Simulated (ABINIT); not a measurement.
# TePt (Pm-3m) in ABINIT: reference runs

Reference runs on TePt: the cell as given and a disturbed copy.

Everything below comes from runs of ABINIT 10.8.3 (patched build). Logs are shortened: lines on timing, memory, paths and dates and some standing lists are left out, and cuts for length are marked. The log counts tension as positive stress, the text compression.

## 1. The crystal as given

The structure is cubic, space group Pm-3m (No. 221). The conventional cell has a = 3.559 Å, b = 3.559 Å, c = 3.559 Å, α = 90.00°, β = 90.00°, γ = 90.00°. Pt (site symmetry m-3m) has 8 Te at 3.08 Å as nearest neighbours. Te (site symmetry m-3m) has 8 Pt at 3.08 Å as nearest neighbours.

Measurements of this composition are mostly on another form, of space group No. 166.

## 2. Single point, PBE

File run.abi:

```
# Pseudopotentials
pp_dirpath "./"
pseudos "Pt.GGA_PBE-JTH.xml, Te.GGA_PBE-JTH.xml"

# Structure
acell 3.55919028 3.55919028 3.55919028 Angstrom
rprim
     1.0000000000     0.0000000000     0.0000000000
     0.0000000000     1.0000000000     0.0000000000
     0.0000000000     0.0000000000     1.0000000000
ntypat 2
znucl 78 52
natom 2
typat 1 2
xred
     0.0000000000     0.0000000000     0.0000000000
     0.5000000000     0.5000000000     0.5000000000

# Plane-wave basis
ecut 16.0
pawecutdg 32.0
pawxcdev 0

# k points
kptopt 1
ngkpt 8 8 8
nshiftk 1
shiftk 0.0 0.0 0.0

# Exchange and correlation
ixc 11

# Bands and occupations
nband 12
occopt 3
tsmear 0.05 eV

# SCF cycle
nstep 100
tolvrs 1.0e-9

# Output
iomode 3
prtwf 0
prtden 0
prteig 0
prtebands 0
```

Potentials or basis: JTH PAW PBE v2.0.

Run with:

```
> abinit run.abi > log 2>&1
```

run.abo:

```text
.Version 10.8.3 of ABINIT
 Symmetries : space group Pm -3 m (#221); Bravais cP (primitive cubic)
================================================================================
 Values of the parameters that define the memory need of the present run
     intxc =       0    ionmov =       0      iscf =      17    lmnmax =      18
     lnmax =       6     mgfft =      27  mpssoang =       3    mqgrid =    3001
     natom =       2  nloc_mem =       2    nspden =       1   nspinor =       1
    nsppol =       1      nsym =      48    n1xccc =       1    ntypat =       2
    occopt =       3   xclevel =       2
       mpw =         944          nfft =       19683          nkpt =          35
 PAW method is used; the additional fine FFT grid is defined by:
   mgfftf=        36    nfftf =     46656
================================================================================
================================================================================

--------------------------------------------------------------------------------
------------- Echo of variables that govern the present computation ------------
--------------------------------------------------------------------------------
 -outvars: echo values of preprocessed input variables --------
            acell      6.7258948592E+00  6.7258948592E+00  6.7258948592E+00 Bohr
              amu      1.95080000E+02  1.27600000E+02
             ecut      1.60000000E+01 Hartree
              ixc          11
         kptrlatt        8    0    0      0    8    0      0    0    8
          kptrlen      5.38071589E+01
            natom           2
            nband          12
            ngfft          27      27      27
          ngfftdg          36      36      36
             nkpt          35
            nstep         100
             nsym          48
           ntypat           2
           occopt           3
        pawecutdg      3.20000000E+01 Hartree
         pawxcdev           0
           prtden           0
        prtebands           0
           prteig           0
            prtwf           0
          spgroup         221
           tolvrs      1.00000000E-09
           tsmear      1.83746611E-03 Hartree
            typat      1  2
           useylm           1
           xangst      0.0000000000E+00  0.0000000000E+00  0.0000000000E+00
                       1.7795951400E+00  1.7795951400E+00  1.7795951400E+00
            xcart      0.0000000000E+00  0.0000000000E+00  0.0000000000E+00
                       3.3629474296E+00  3.3629474296E+00  3.3629474296E+00
             xred      0.0000000000E+00  0.0000000000E+00  0.0000000000E+00
                       5.0000000000E-01  5.0000000000E-01  5.0000000000E-01
            znucl       78.00000   52.00000

================================================================================

 chkinp: Checking input parameters for consistency.

================================================================================
[... 122 lines left out ...]
       0.500000000000      0.500000000000      0.500000000000
 rms dE/dt=  0.0000E+00; max dE/dt=  0.0000E+00; dE/dt below (all hartree)
    1       0.000000000000      0.000000000000      0.000000000000
    2       0.000000000000      0.000000000000      0.000000000000

 cartesian coordinates (angstrom) at end:
    1      0.00000000000000     0.00000000000000     0.00000000000000
    2      1.77959514000000     1.77959514000000     1.77959514000000

 cartesian forces (hartree/bohr) at end:
    1     -0.00000000000000    -0.00000000000000    -0.00000000000000
    2     -0.00000000000000    -0.00000000000000    -0.00000000000000
 frms,max,avg= 0.0000000E+00 0.0000000E+00   0.000E+00  0.000E+00  0.000E+00 h/b

 cartesian forces (eV/Angstrom) at end:
    1     -0.00000000000000    -0.00000000000000    -0.00000000000000
    2     -0.00000000000000    -0.00000000000000    -0.00000000000000
 frms,max,avg= 0.0000000E+00 0.0000000E+00   0.000E+00  0.000E+00  0.000E+00 e/A
 length scales=  6.725894859193  6.725894859193  6.725894859193 bohr
              =  3.559190280000  3.559190280000  3.559190280000 angstroms
 Fermi (or HOMO) energy (hartree) =  -0.05673   Average Vxc (hartree)=  -0.39945
 Eigenvalues (hartree) for nkpt=  35  k points:
 kpt#   1, nband= 12, wtk=  0.00195, kpt=  0.0000  0.0000  0.0000 (reduced coord)
  -0.56070   -0.19069   -0.19069   -0.13679   -0.13679   -0.13679   -0.10097   -0.10097
  -0.10097   -0.06070    0.19636    0.19636
      occupation numbers for kpt#   1
   2.00000    2.00000    2.00000    2.00000    2.00000    2.00000    2.00000    2.00000
   2.00000    1.79282    0.00000    0.00000
 prteigrs : prtvol=0 or 1, do not print more k-points.

--- !EnergyTerms
iteration_state     : {dtset: 1, }
comment             : Components of total free energy in Hartree
kinetic             :  1.04225185387147E+01
hartree             :  4.68303008593811E+00
xc                  : -6.84589965985450E+00
Ewald energy        : -3.58394521253757E+01
psp_core            :  7.47021115019898E+00
local_psp           : -1.65229818667740E+01
PAW spherical_terms :  1.30840926693413E+00
internal            : -3.53241646102182E+01
'-kT*entropy'       : -2.61710825483818E-04
total_energy        : -3.53244263210437E+01
total_energy_eV     : -9.61226608539617E+02
...

--- !EnergyTermsDC
iteration_state     : {dtset: 1, }
comment             : '"Double-counting" decomposition of free energy'
band_energy         : -3.40575276761496E+00
Ewald energy        : -3.58394521253757E+01
psp_core            :  7.47021115019898E+00
xc_dc               : -5.30450784647276E+00
PAW spherical_terms :  1.75535655094204E+00
internal            : -3.53241450383223E+01
'-kT*entropy'       : -2.61710825483818E-04
total_energy_dc     : -3.53244067491478E+01
total_energy_dc_eV  : -9.61226075961200E+02
...

--- !EnergyTermsWithPAWCore
iteration_state     : {dtset: 1, }
comment             : 'Components of total free energy, including PAW core contributions'
Total energy        : -2.52083178449161E+04
Total energy DC     : -2.52083178253442E+04
Total energy (eV)   : -6.85953273489466E+05
Total energy DC (eV): -6.85953272956888E+05
...

 Cartesian components of stress tensor (hartree/bohr^3)
  sigma(1 1)=  3.20244598E-04  sigma(3 2)=  0.00000000E+00
  sigma(2 2)=  3.20244598E-04  sigma(3 1)=  0.00000000E+00
  sigma(3 3)=  3.20244598E-04  sigma(2 1)=  0.00000000E+00

-Cartesian components of stress tensor (GPa)         [Pressure= -9.4219E+00 GPa]
- sigma(1 1)=  9.42192138E+00  sigma(3 2)=  0.00000000E+00
- sigma(2 2)=  9.42192138E+00  sigma(3 1)=  0.00000000E+00
- sigma(3 3)=  9.42192138E+00  sigma(2 1)=  0.00000000E+00

== END DATASET(S) ==============================================================
================================================================================

 -outvars: echo values of variables after computation  --------
            acell      6.7258948592E+00  6.7258948592E+00  6.7258948592E+00 Bohr
           etotal     -3.5324406749E+01
            fcart     -0.0000000000E+00 -0.0000000000E+00 -0.0000000000E+00
                      -0.0000000000E+00 -0.0000000000E+00 -0.0000000000E+00
           strten      3.2024459840E-04  3.2024459840E-04  3.2024459840E-04
                       0.0000000000E+00  0.0000000000E+00  0.0000000000E+00
           xangst      0.0000000000E+00  0.0000000000E+00  0.0000000000E+00
                       1.7795951400E+00  1.7795951400E+00  1.7795951400E+00
             xred      0.0000000000E+00  0.0000000000E+00  0.0000000000E+00
                       5.0000000000E-01  5.0000000000E-01  5.0000000000E-01
 Calculation completed.
```

It took 16 s on 1 thread of Arm Neoverse V1, shared host; peak memory 0.1 GiB.

What came out:

```
Free energy                                           : -961.2261 eV
Pressure                                              : -9.4 GPa
Band gap on the k mesh                                : none (metal or under the smearing width)
Valence electrons inside the program's atomic spheres : Pt 8.38; Te 2.98
```

## 3. Single point, PBE (atoms moved at random, drawn with an rms of 0.05 Å)

File run.abi:

```
pp_dirpath "./"
pseudos "Pt.GGA_PBE-JTH.xml, Te.GGA_PBE-JTH.xml"

acell 3*1.0
rprim
     6.7258948546     0.0000000000     0.0000000000
     0.0000000000     6.7258948546     0.0000000000
     0.0000000000     0.0000000000     6.7258948546
ntypat 2
znucl 78 52
natom 2
typat 1 2
xcart
     0.0329118325     0.0070116049    -0.0093606704
     1.7381448100     1.7853859426     1.7805240887 Angstrom
chkprim 0
chksymtnons 0
tolsym 1.0e-6

ecut 16.0
pawecutdg 32.0
pawxcdev 0

kptopt 1
ngkpt 8 8 8
nshiftk 1
shiftk 0.0 0.0 0.0

ixc 11

nband 12
occopt 3
tsmear 0.00183747

nstep 100
tolvrs 1.0e-9

iomode 3
prtwf 0
prtden 0
prteig 0
prtebands 0
enunit 1
```

Potentials or basis: JTH PAW PBE v2.0.

Run with:

```
> abinit run.abi > log 2>&1
```

Wall time 91 s (1 thread of Arm Neoverse V1, shared host); peak memory 0.2 GiB.

The run converged. Its results:

```
Free energy                                           : -961.2289 eV
Pressure                                              : -9.3 GPa
Largest force                                         : 0.076 eV/Å
Band gap on the k mesh                                : none (metal or under the smearing width)
Valence electrons inside the program's atomic spheres : Pt 8.38; Te 2.95
```

Forces on the atoms (eV/Å):
```
Pt   0.075  0.000 -0.009
Te  -0.075  0.000  0.009
```

Levels at points of the mesh, in eV from the Fermi level:
```
           k point  band 4  band 5  band 6  band 7  band 8  band 9  band 10  band 11  band 12
(0.00, 0.00, 0.00)   -2.20   -2.20   -2.19   -1.18   -1.18   -1.17    -0.10     6.85     6.89
(0.50, 0.00, 0.00)   -3.62   -3.33   -2.10   -1.46    1.92    1.92     4.24     4.88     5.70
(0.00, 0.50, 0.00)   -3.61   -3.32   -2.10   -1.47    1.88    1.94     4.26     4.87     5.72
(0.50, 0.50, 0.00)   -3.86   -2.75   -2.73   -1.93   -1.49   -0.36     0.61     8.18     8.22
(0.00, 0.00, 0.50)   -3.61   -3.32   -2.10   -1.47    1.88    1.94     4.26     4.87     5.72
(0.50, 0.00, 0.50)   -3.85   -2.75   -2.73   -1.93   -1.49   -0.36     0.61     8.18     8.22
(0.00, 0.50, 0.50)   -3.88   -2.72   -2.72   -1.94   -1.49   -0.37     0.61     8.22     8.22
(0.50, 0.50, 0.50)   -5.85   -1.46   -1.45    0.82    0.82    0.90     1.38     1.50     1.50
```
